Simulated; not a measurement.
The elements of this relaxed trial crystal are hidden behind letters.

```
lattice vectors (Å)
   2.7984    1.6156    5.1338
  -2.7984    1.6156    5.1338
   0.0000   -3.2313    5.1338
fractional positions
X 0.0870 0.4130 0.7500
X 0.7500 0.0870 0.4130
X 0.4130 0.7500 0.0870
X 0.9130 0.5870 0.2500
X 0.2500 0.9130 0.5870
X 0.5870 0.2500 0.9130
Z 0.5000 0.5000 0.5000
Z 0.0000 0.0000 0.0000
```

The calculation used DFT PBE, scalar-relativistic, plane waves, PAW. Cutoff 420 eV, Γ-centred 6×6×6 mesh (8-atom cell), Gaussian smearing of 0.10 eV, no spin polarisation.

- Space group: R-3c (No. 167)
- Conventional cell: a = 5.597 Å, c = 15.401 Å
- Volume per atom: 17.41 Å³
- Density: 13.15 g/cm³
- Formation energy: −1.32 eV/atom
- Gap on the 6×6×6 mesh of the 8-atom cell: 0 eV (a metal)

Energies are uncorrected and count from the elements' standard states at the same level.

**Question.** X is a d-block element of period 6 and Z is a p-block element of period 2. Which elements are they?

**Answer.** X = Hf, Z = O, so the formula is Hf3O, here in the anti-AlF3 type. Density times volume gives a mean mass of 13.15 × 17.41/1.6605 = 137.9 u per atom, and this set has 137.9 u. Among the elements that the hints allow, noble gases aside, only these give it. Hf has 2 O at 2.26 Å and 12 Hf at 3.17–3.27 Å; O has 6 Hf at 2.26 Å.

These runs have no spin–orbit coupling, which can matter for Hf. Symmetry constrained the relaxation, so the result can be a saddle point.

Cost: of two of the runs behind this (PBE cell relaxation; inputs of 8 atoms), the shorter took 29 s of wall time and the longer 3.1 min, on one thread of Arm Neoverse V2. Launch command: `dft run input.yaml --threads 1 --pin off --max-ram 2560MiB --backend cpu --events-out ev --progress --plain --runs-dir out`. The hosts were shared, so the times are rough. The program was a development build.
